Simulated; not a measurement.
# BAsO$_{4}$ in the program, relaxation

The input file (plane waves):

```yaml
crystal:
  lattice:
    - [0.0, 4.359562, 0.0]
    - [4.359562, 0.0, 0.0]
    - [2.179781, 2.179781, -3.341123]
  atoms:
    - { symbol: As, position: [0.0, 0.0, 0.0] }
    - { symbol: B, position: [0.75, 0.25, 0.5] }
    - { symbol: O, position: [0.391, 0.269, 0.738] }
    - { symbol: O, position: [0.731, 0.129, 0.262] }
    - { symbol: O, position: [0.871, 0.993, 0.738] }
    - { symbol: O, position: [0.007, 0.609, 0.262] }
  symmetry: { detect: false, tolerance: 0.0003 }
kpoints:
  mp_grid: { grid: [5, 5, 5], shift: [0, 0, 0] }
magnetization:
  noncollinear: true
  spin_orbit: true
scf:
  occupations: { method: fermi_dirac }
  lower_state_search: "off"
hamiltonian:
  pseudopotentials: { kind: paw_fr }
  xc: pbe
basis:
  ecutwfc: 420
  fft_grid_basis: typed
relax:
  max_steps: 40
  cell: { p_target: 0.0 }
  f_tol: 0.03
output:
  forces: true
  stress: true
  eigenvalues: true
  bader: true
  populations: true
  elf: true
  write_potential: true
  volumetric_format: npy
  dos:
    e_range: [-12, 8]
    de: 0.05
    projected: { site_lists: { As: [As], B: [B], O: [O] } }
    method: { smearing: { sigma: 0.1, scheme: gaussian } }
  write_density: true
checkpoint:
  read: saved_state
```

The command:

```bash
dft run input.yaml --threads 2 --pin off --max-ram 3584MiB --backend cpu --events-out ev --progress --plain --runs-dir out
```

Origin of the cell: a known structure type with other elements, at an estimated volume, so it need not be a known compound.

The smearing width isn't typed, so it takes its default of 0.1 eV.

The saved state is a converged single point of the same cell.

The program first moved the atoms by about 0.01 Å at random, to leave a saddle point that the symmetry would hold.

Steps («new basis» is an SCF on plane waves selected anew at the same cell):

```tsv
step	ΔF (meV/atom)	max force component (eV/Å)	P (GPa)	volume (Å³)	SCF iterations	step was
1	0.0	5.615	47.09	63.50	6	accepted
2	-267.6	2.053	15.96	69.97	7	accepted
3	-338.6	0.683	0.09	70.33	8	accepted
4	-341.5	0.470	3.58	67.35	7	accepted
5	-346.5	0.044	0.20	69.90	7	accepted
6	-346.4	0.003	0.06	70.20	5	accepted
7	-346.4	0.000	0.00	70.24	5	accepted
8	-355.7	0.011	1.18	70.24	8	new basis
9	-355.6	0.026	0.29	71.46	6	accepted
10	-355.3	0.001	-0.12	71.92	5	accepted
11	-355.4	0.001	0.00	71.77	5	accepted
12	-356.7	0.001	0.07	71.77	7	new basis
13	-356.6	0.001	0.00	71.86	5	accepted
14	-356.7	0.001	0.00	71.86	5	new basis
```

Before:

Space group I-4 (No. 82); the run's cell has a = 4.360 Å, b = 4.360 Å, c = 4.546 Å, α = 61.35°, β = 61.35°, γ = 90.00°. Shortest distances: B–O 1.45 Å, As–O 1.55 Å, O–O 2.33 Å, As–B 2.75 Å.

After:

Space group I-4 (No. 82); the run's cell has a = 4.576 Å, b = 4.576 Å, c = 4.717 Å, α = 60.99°, β = 60.99°, γ = 90.00°. Shortest distances: B–O 1.48 Å, As–O 1.71 Å, O–O 2.38 Å, As–B 2.86 Å.

```xyz
6
Lattice="0.0000 4.5757 0.0000 4.5757 0.0000 0.0000 2.2879 2.2879 -3.4324" Properties=species:S:1:pos:R:3 pbc="T T T"
As    0.0009    0.0048    0.0032
B     2.2887    4.5806   -1.7130
O     2.9938    3.5565   -2.5161
O     1.2646    3.8755   -0.9098
O     6.1594    5.6046   -2.5162
O     3.3128    0.7099   -0.9098
```

- Free energy lowered by: 356.7 meV/atom
- Volume change: 13.17 %
- Final pressure: 0.00 GPa
- Relaxation steps listed: 14
- Formation energy (elements under the same functional, gases as molecules, uncorrected): -1.666 eV/atom

Caveats: the displaced walk ended near the symmetry of the start; the given cell is far from equilibrium, with atoms too close or a volume far off; the program displaced the start to leave a saddle point.

Time: 23 min on 2 threads of Arm Neoverse V1, with other jobs on the host, peak memory 1.1 GiB, from a saved density.
